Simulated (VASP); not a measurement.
The system is BaPb.

```
Ba Pb
1.0
     0.00000    3.61849    3.61849
     3.61849    0.00000    3.61849
     3.61849    3.61849    0.00000
Ba Pb
1 1
Direct
  0.00000 0.00000 0.00000
  0.50000 0.50000 0.50000
```

The cell was built by a generator and needn't be a form met in nature.

```yaml
Program: VASP 6.6.1
Task: relaxation of cell and atoms
Functional: LDA
Potentials_or_basis: VASP PAW LDA potentials, release 64 (Ba_sv, Pb_d)
Cutoff: 600 eV
k_mesh: 5 × 5 × 5
Occupations: fermi-dirac, width 0.05 eV
Spin: no spin polarisation
```

At the start: pressure -1.9 GPa; volume 47.38 Å³/atom.

How do energy, volume and symmetry change on relaxing?

Over 4 steps the energy falls by 28.9 meV/atom and the volume is 43.02 Å³/atom (-9.2 %); space group Fm-3m (No. 225, to 0.05 Å).

The path:
```tsv
step	energy change (eV)	largest force (eV/Å)	pressure (GPa)	volume (Å³)
1	0.0000	0.0000	-1.95	94.76
2	-0.0569	0.0000	-0.26	87.07
3	-0.0578	0.0000	-0.04	86.21
4	-0.0579	0.0000	-0.02	86.04
```

Final structure:
```
CELL_PARAMETERS angstrom
0.00000 3.50399 3.50399
3.50399 0.00000 3.50399
3.50399 3.50399 0.00000
ATOMIC_POSITIONS crystal
Ba 0.00000 0.00000 0.00000
Pb 0.50000 0.50000 0.50000
```

The LDA cell relaxation behind this (2 atoms in its input) took 1.8 min of wall time on one MPI rank of Intel Xeon Platinum 8375C (Ice Lake). Launch command: `mpirun -np 1 vasp_std > vasp.out`. The host was shared with other jobs, which can slow a run.
